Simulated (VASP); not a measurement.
# HRu16 in VASP: further runs

One slab, HRu16, is run at these levels: PBE+D3(BJ), optB86b-vdW, rev-vdW-DF2; tasks: single point.

Program: VASP 6.6.1. These are calculated values, not measurements. Logs are shortened: lines on timing, memory, paths and dates and some standing lists are left out, and cuts for length are marked.

**1. Starting point**

The cell holds a slab with vacuum, 17 atoms: a = 5.400 Å, b = 5.400 Å, c = 22.915 Å, α = 90.00°, β = 90.00°, γ = 60.00°.

The cell was built by a generator and needn't be a form met in nature.

**2. Single point, PBE+D3(BJ)**

The input, INCAR:

```
ALGO     = Fast           # electronic algorithm
EDIFF    = 1E-7           # SCF threshold, eV
ENCUT    = 400            # plane-wave cutoff, eV
GGA      = PE             # functional
ISIF     = 2              # what is computed and relaxed
ISMEAR   = 1              # smearing method
ISYM     = 0            
IVDW     = 12             # dispersion correction
KPAR     = 4            
LASPH    = True           # aspherical terms in the spheres
LCHARG   = False          # write CHGCAR
LREAL    = Auto         
LWAVE    = False          # write WAVECAR
NELM     = 60             # most SCF steps
PREC     = Accurate       # precision mode
SIGMA    = 0.1            # smearing width, eV
```

The input, KPOINTS:

```
k-points
0
Gamma
  6 6 1
```

The input, POSCAR:

```
HRu16
1.0
    5.4000000000      0.0000000000      0.0000000000
    2.7000000000      4.6765371804      0.0000000000
    0.0000000000      0.0000000000     22.9152000000
Ru H
16 1
Direct
    0.8333000000      0.3333000000      0.1091000000
    0.3333000000      0.3333000000      0.1091000000
    0.8333000000      0.8333000000      0.1091000000
    0.3333000000      0.8333000000      0.1091000000
    0.0000000000      0.0000000000      0.2024000000
    0.5000000000      0.0000000000      0.2024000000
    0.0000000000      0.5000000000      0.2024000000
    0.5000000000      0.5000000000      0.2024000000
    0.8333000000      0.3334000000      0.2952000000
    0.3335000000      0.3334000000      0.2951000000
    0.8334000000      0.8334000000      0.2940000000
    0.3335000000      0.8333000000      0.2952000000
    0.9981000000      0.9980000000      0.3862000000
    0.5042000000      0.9979000000      0.3862000000
    0.9980000000      0.5040000000      0.3862000000
    0.5001000000      0.5000000000      0.3859000000
    0.1668000000      0.1667000000      0.4319000000
```

Potentials or basis: VASP PAW PBE potentials, release 64 (Ru_pv, H).

Command:

```bash
$ cat potpaw_PBE.64/Ru_pv/POTCAR potpaw_PBE.64/H/POTCAR > POTCAR
$ mpirun -np 4 vasp_std > vasp.out
```

OUTCAR:

```text
EDIFF = 1E-7
   ENCUT = 400
   GGA = PE
   ISIF = 2
   ISMEAR = 1
   ISYM = 0
   IVDW = 12
   LASPH = True
   LREAL = Auto
   NELM = 60
   PREC = Accurate
 IVDW          = 12

 ion  position               nearest neighbor table
   1  0.833  0.333  0.109-   5 2.65   8 2.65   7 2.65   3 2.70   3 2.70   4 2.70   4 2.70   2 2.70
                             2 2.70
   2  0.333  0.333  0.109-   6 2.65   7 2.65   8 2.65   4 2.70   3 2.70   4 2.70   3 2.70   1 2.70
                             1 2.70
   3  0.833  0.833  0.109-   7 2.65   6 2.65   5 2.65   1 2.70   1 2.70   2 2.70   2 2.70   4 2.70
                             4 2.70
   4  0.333  0.833  0.109-   8 2.65   5 2.65   6 2.65   2 2.70   1 2.70   2 2.70   1 2.70   3 2.70
                             3 2.70
   5  0.000  0.000  0.202-  11 2.61   9 2.64  12 2.64   1 2.65   4 2.65   3 2.65   7 2.70   7 2.70
                             8 2.70   8 2.70   6 2.70   6 2.70
   6  0.500  0.000  0.202-  11 2.61  10 2.64  12 2.64   2 2.65   3 2.65   4 2.65   8 2.70   7 2.70
                             8 2.70   7 2.70   5 2.70   5 2.70
   7  0.000  0.500  0.202-  11 2.61  10 2.64   9 2.64   3 2.65   2 2.65   1 2.65   5 2.70   5 2.70
                             6 2.70   6 2.70   8 2.70   8 2.70
   8  0.500  0.500  0.202-  10 2.63   9 2.64  12 2.64   4 2.65   1 2.65   2 2.65   6 2.70   5 2.70
                             6 2.70   5 2.70   7 2.70   7 2.70
   9  0.833  0.333  0.295-  16 2.60  15 2.61  13 2.61   8 2.64   7 2.64   5 2.64  10 2.70  12 2.70
                            11 2.70  11 2.70  12 2.70  10 2.70
  10  0.334  0.333  0.295-  16 2.60  15 2.61  14 2.61   8 2.63   6 2.64   7 2.64   9 2.70  12 2.70
                            11 2.70  11 2.70  12 2.70   9 2.70
  11  0.833  0.833  0.294-  14 2.61   5 2.61  13 2.61  15 2.61   7 2.61   6 2.61  10 2.70   9 2.70
                            12 2.70  10 2.70   9 2.70  12 2.70
  12  0.334  0.833  0.295-  16 2.60  14 2.61  13 2.61   6 2.64   8 2.64   5 2.64   9 2.70  10 2.70
                            11 2.70  11 2.70  10 2.70   9 2.70
  13  0.998  0.998  0.386-  17 1.89   9 2.61  12 2.61  11 2.61  14 2.67  15 2.67  16 2.70  16 2.70
                            15 2.73  14 2.73
  14  0.504  0.998  0.386-  17 1.89  12 2.61  10 2.61  11 2.61  15 2.67  13 2.67  16 2.70  16 2.70
                            13 2.73  15 2.73
  15  0.998  0.504  0.386-  17 1.89   9 2.61  10 2.61  11 2.61  14 2.67  13 2.67  16 2.70  16 2.70
                            13 2.73  14 2.73
  16  0.500  0.500  0.386-   9 2.60  12 2.60  10 2.60  15 2.70  14 2.70  13 2.70  13 2.70  14 2.70
                            15 2.70
  17  0.167  0.167  0.432-  15 1.89  13 1.89  14 1.89

IMPORTANT INFORMATION: All symmetrisations will be switched off!
NOSYMM: (Re-)initialisation of all symmetry stuff for point group C_1.

----------------------------------------------------------------------------------------

                                     Primitive cell

  volume of cell :     578.6844

  direct lattice vectors                    reciprocal lattice vectors
     5.400000000  0.000000000  0.000000000     0.185185185 -0.106916717  0.000000000
     2.700000000  4.676537180  0.000000000     0.000000000  0.213833433  0.000000000
     0.000000000  0.000000000 22.915200000     0.000000000  0.000000000  0.043639157

  length of vectors
     5.400000000  5.400000000 22.915200000     0.213833433  0.213833433  0.043639157

  position of ions in fractional coordinates (direct lattice)
     0.833300000  0.333300000  0.109100000
     0.333300000  0.333300000  0.109100000
     0.833300000  0.833300000  0.109100000
     0.333300000  0.833300000  0.109100000
     0.000000000  0.000000000  0.202400000
     0.500000000  0.000000000  0.202400000
[... 9 lines left out ...]
     0.500100000  0.500000000  0.385900000
     0.166800000  0.166700000  0.431900000

  ion indices of the primitive-cell ions
   primitive index   ion index
                 1           1
                 2           2
                 3           3
                 4           4
                 5           5
                 6           6
[... 9 lines left out ...]
                16          16
                17          17

----------------------------------------------------------------------------------------

 KPOINTS: k-points

Automatic generation of k-mesh.
 Grid dimensions read from file:
 generate k-points for:    6    6    1

 Generating k-lattice:

  Cartesian coordinates                     Fractional coordinates (reciprocal lattice)
     0.030864198 -0.017819453  0.000000000     0.166666667  0.000000000  0.000000000
     0.000000000  0.035638906  0.000000000     0.000000000  0.166666667  0.000000000
     0.000000000  0.000000000  0.043639157     0.000000000  0.000000000  1.000000000

  Length of vectors
     0.035638906  0.035638906  0.043639157

  Shift w.r.t. Gamma in fractional coordinates (k-lattice)
     0.000000000  0.000000000  0.000000000

 Subroutine IBZKPT returns following result:
 ===========================================

 Found     20 irreducible k-points:

 Following reciprocal coordinates:
            Coordinates               Weight
  0.000000  0.000000  0.000000      1.000000
  0.166667  0.000000  0.000000      2.000000
  0.166667  0.166667  0.000000      2.000000
  0.000000  0.166667  0.000000      2.000000
  0.333333  0.000000  0.000000      2.000000
  0.333333  0.333333  0.000000      2.000000
[... 12 lines left out ...]
  0.500000 -0.333333  0.000000      2.000000
 -0.333333  0.333333  0.000000      2.000000
   k-points           NKPTS =     20   k-points in BZ     NKDIM =     20   number of bands    NBANDS=    135
   number of dos      NEDOS =    301   number of ions     NIONS =     17
   total plane-waves  NPLWV = 194400
   dimension x,y,z NGX =    36 NGY =   36 NGZ =  150
   dimension x,y,z NGXF=    72 NGYF=   72 NGZF=  300
   ions per type =              16   1
   NGX,Y,Z   is equivalent  to a cutoff of  11.08, 11.08, 10.88 a.u.
   NGXF,Y,Z  is equivalent  to a cutoff of  22.17, 22.17, 21.76 a.u.
 SYSTEM =  unknown system
   PREC   = accura    normal or accurate (medium, high low for compatibility)
   ISTART =      0    job   : 0-new  1-cont  2-samecut
   ICHARG =      2    charge: 1-file 2-atom 10-const
   ISPIN  =      1    spin polarized calculation?
   LNONCOLLINEAR =      F non collinear calculations
   LSORBIT =      F    spin-orbit coupling
   LASPH  =      T    aspherical Exc in radial PAW
   ENCUT  =  400.0 eV  29.40 Ry    5.42 a.u.   8.81  8.81 37.37*2*pi/ulx,y,z
   NELM   =     60;   NELMIN=  2; NELMDL= -5     # of ELM steps
   EDIFF  = 0.1E-06   stopping-criterion for ELM
   LREAL  =      T    real-space projection
   EDIFFG = 0.1E-05   stopping-criterion for IOM
   NSW    =      0    number of steps for IOM
   IBRION =     -1    ionic relax: 0-MD 1-quasi-New 2-CG
   NFREE  =      0    steps in history (QN), initial steepest desc. (CG)
   ISIF   =      2    stress and relaxation
   ISYM   =      0    0-nonsym 1-usesym 2-fastsym
   POTIM  = 0.5000    time-step for ionic-motion
   TEBEG  =    0.0;   TEEND  =   0.0 temperature during run
   PSTRESS=    0.0 pullay stress
   NELECT =     225.0000    total number of electrons
   NUPDOWN=      -1.0000    fix difference up-down
   EMIN   =  10.00;   EMAX   =-10.00  energy-range for DOS
   EFERMI =   0.00;   METHOD = LEGACY
   ISMEAR =     1;   SIGMA  =   0.10  broadening in eV -4-tet -1-fermi 0-gaus
   EFERMI_NEDOS =   21; number of points for ismear=-14 and -15
   IALGO  =     68    algorithm
   IMIX   =      4    mixing-type and parameters
     AMIX     =   0.40;   BMIX     =  1.00
     AMIX_MAG =   1.60;   BMIX_MAG =  1.00
  volume/ion in A,a.u.               =      34.04       229.72
  Fermi-wavevector in a.u.,A,eV,Ry     =   1.194873  2.257982 19.425329  1.427721
  Thomas-Fermi vector in A             =   2.330852
   LORBIT       =      0    0 simple, 1 ext, 2 COOP (PROOUT), +10 PAW based schemes
   GGA     = PE    functional components
   LHFCALC =     F    Hartree Fock is set to
   AEXX    =    0.0000 exact exchange contribution
   IVDW    =    12    specifies the selected vdW correction
   LEPSILON=     F    determine dielectric tensor
   LRPA    =     F    only Hartree local field effects (RPA)
 non-spin polarized calculation
 RMM-DIIS sequential band-by-band and
 Methfessel and Paxton  Order N= 1 SIGMA  =   0.10
  energy-cutoff  :      400.00
  volume of cell :      578.68
 maximum number of plane-waves:     10544
   NGX = 17   NGY = 17   NGZ = 75

 number of electron     224.9999948 magnetization

 Free energy of the ion-electron system (eV)
  ---------------------------------------------------
  ext. energy  EPLUGINS =         0.00000000
  ---------------------------------------------------
  free energy    TOTEN  =      -143.30768577 eV

  energy without entropy =     -143.30992311  energy(sigma->0) =     -143.30843155

 E-fermi :   1.7450     XC(G=0):  -6.2009

 val. band max:        1.7439669628   @ k =   0.3333   0.0000   0.0000
 cond. band min:       1.7722925306   @ k =   0.5000   0.5000   0.0000
 fundamental gap:      0.0283255677
 Fermi energy:         1.7450162558

 k-point     1 :       0.0000    0.0000    0.0000
  band No.  band energies     occupation
      1     -41.9547      2.00000
      2     -41.9477      2.00000
      3     -41.9475      2.00000
      4     -41.9238      2.00000
      5     -41.8871      2.00000
      6     -41.8841      2.00000
[... 116 lines left out ...]
    123       3.1498     -0.00000
    124       3.1502     -0.00000

 k-point     2 :       0.1667    0.0000    0.0000
  band No.  band energies     occupation
      1     -41.9257      2.00000
      2     -41.9196      2.00000
      3     -41.9072      2.00000
      4     -41.9009      2.00000
      5     -41.8620      2.00000
      6     -41.8599      2.00000
[... 2402 lines left out ...]
    123       2.5344     -0.00000
    124       2.5479     -0.00000
 [bands above 124 left out]

------------------------ aborting loop because EDIFF is reached ----------------------------------------

 Edisp (eV)   -7.48674

 E8    (eV) :    -3.5260

  FORCE on cell =-STRESS in cart. coord.  units (eV):
  Direction    XX          YY          ZZ          XY          YZ          ZX
  --------------------------------------------------------------------------------------
  -------------------------------------------------------------------------------------
  Total     -13.25432   -13.25873    -6.08708     0.00242    -0.00283    -0.02545
  in kB     -36.69663   -36.70884   -16.85301     0.00669    -0.00784    -0.07046
  external pressure =      -30.09 kB  Pullay stress =        0.00 kB

 VOLUME and BASIS-vectors are now :
 -----------------------------------------------------------------------------
  energy-cutoff  :      400.00
  volume of cell :      578.68
      direct lattice vectors                 reciprocal lattice vectors
     5.400000000  0.000000000  0.000000000     0.185185185 -0.106916717  0.000000000
     2.700000000  4.676537180  0.000000000     0.000000000  0.213833433  0.000000000
     0.000000000  0.000000000 22.915200000     0.000000000  0.000000000  0.043639157

 POSITION                                       TOTAL-FORCE (eV/Angst)
 -----------------------------------------------------------------------------------
      5.39973      1.55869      2.50005         0.031045     -0.017616      0.539058
      2.69973      1.55869      2.50005        -0.029281     -0.016714      0.538170
      6.74973      3.89696      2.50005         0.001684      0.000821      0.547255
      4.04973      3.89696      2.50005         0.000055      0.035604      0.538984
      0.00000      0.00000      4.63804         0.055596      0.030804     -0.579707
      2.70000      0.00000      4.63804        -0.051681      0.026825     -0.582344
[... 9 lines left out ...]
      4.05054      2.33827      8.84298        -0.001278      0.000050      0.002329
      1.35081      0.77958      9.89707        -0.000472     -0.000651      0.002164
 -----------------------------------------------------------------------------------
    total drift:                               -0.000629     -0.000768      0.007359

  FREE ENERGIE OF THE ION-ELECTRON SYSTEM (eV)
  ---------------------------------------------------
  free  energy   TOTEN  =      -150.7944277764 eV

  energy  without entropy=     -150.7966651160  energy(sigma->0) =     -150.79517356
```

It took 29 min on 4 MPI ranks of Intel Xeon Platinum 8375C at 2.90GHz (Ice Lake), shared host; peak memory 0.88 GiB.

What came out:

```
Free energy                : -150.7944 eV
Largest force              : 0.585 eV/Å
Band gap on the k mesh     : none (metal or under the smearing width)
Dispersion energy per atom : -0.440 eV
```

Forces on the atoms (eV/Å):
```
Ru   0.031 -0.018  0.539
Ru  -0.029 -0.017  0.538
Ru   0.002  0.001  0.547
Ru   0.000  0.036  0.539
Ru   0.056  0.031 -0.580
Ru  -0.052  0.027 -0.582
Ru  -0.002 -0.059 -0.581
Ru   0.006  0.003 -0.422
Ru   0.002 -0.001 -0.022
Ru  -0.008 -0.001  0.009
Ru  -0.002 -0.005 -0.009
Ru  -0.005 -0.001 -0.023
Ru   0.000  0.000  0.016
Ru   0.000  0.004  0.014
Ru   0.004  0.001  0.011
Ru  -0.001  0.000  0.002
H    0.000 -0.001  0.002
```

**3. Single point, optB86b-vdW**

The input, INCAR:

```
AGGAC    = 0.0          
ALGO     = Fast           # electronic algorithm
EDIFF    = 1E-7           # SCF threshold, eV
ENCUT    = 400            # plane-wave cutoff, eV
GGA      = MK             # functional
ISIF     = 2              # what is computed and relaxed
ISMEAR   = 1              # smearing method
ISYM     = 0            
KPAR     = 4            
LASPH    = True           # aspherical terms in the spheres
LCHARG   = False          # write CHGCAR
LREAL    = Auto         
LUSE_VDW = True         
LWAVE    = False          # write WAVECAR
NELM     = 60             # most SCF steps
PARAM1   = 0.1234       
PARAM2   = 1.0          
PREC     = Accurate       # precision mode
SIGMA    = 0.1            # smearing width, eV
```

KPOINTS is that of step 2.

POSCAR is that of step 2.

Potentials or basis: VASP PAW PBE potentials, release 64 (Ru_pv, H).

Command:

```bash
$ cat potpaw_PBE.64/Ru_pv/POTCAR potpaw_PBE.64/H/POTCAR > POTCAR
$ mpirun -np 4 vasp_std > vasp.out
```

Run time: 51 min. Hardware: 4 MPI ranks of Intel Xeon Platinum 8375C at 2.90GHz (Ice Lake), shared host; peak memory 1.8 GiB.

The run converged. Its results:

* Free energy: -96.1534 eV
* Largest force: 0.653 eV/Å
* Band gap on the k mesh: none (metal or under the smearing width)

Forces in eV/Å, atoms in the order of the input:
```
Ru   0.030 -0.017  0.555
Ru  -0.028 -0.016  0.554
Ru   0.002  0.001  0.562
Ru   0.000  0.035  0.555
Ru   0.056  0.031 -0.648
Ru  -0.052  0.027 -0.650
Ru  -0.002 -0.059 -0.649
Ru   0.005  0.003 -0.494
Ru   0.000  0.000  0.043
Ru  -0.006  0.000  0.074
Ru  -0.002 -0.005  0.072
Ru  -0.005 -0.003  0.042
Ru  -0.034 -0.020 -0.019
Ru   0.034 -0.016 -0.022
Ru   0.004  0.040 -0.025
Ru  -0.001  0.000 -0.013
H    0.000 -0.001  0.063
```

Levels at points of the mesh, in eV from the Fermi level:
```
           k point  band 111  band 112  band 113  band 114  band 115  band 116
(0.00, 0.00, 0.00)      0.87      0.94      0.94      1.05      1.05      1.12
(0.50, 0.00, 0.00)     -0.61     -0.58     -0.23     -0.14     -0.12     -0.04
(0.50, 0.50, 0.00)     -0.61     -0.58     -0.23     -0.14     -0.12     -0.04
(0.00, 0.50, 0.00)     -0.61     -0.58     -0.23     -0.14     -0.12     -0.04
```

Caveat: the PAW data sets were made with another functional, which shifts forces and pressure a little.

(Continued in part 2 of 2.)
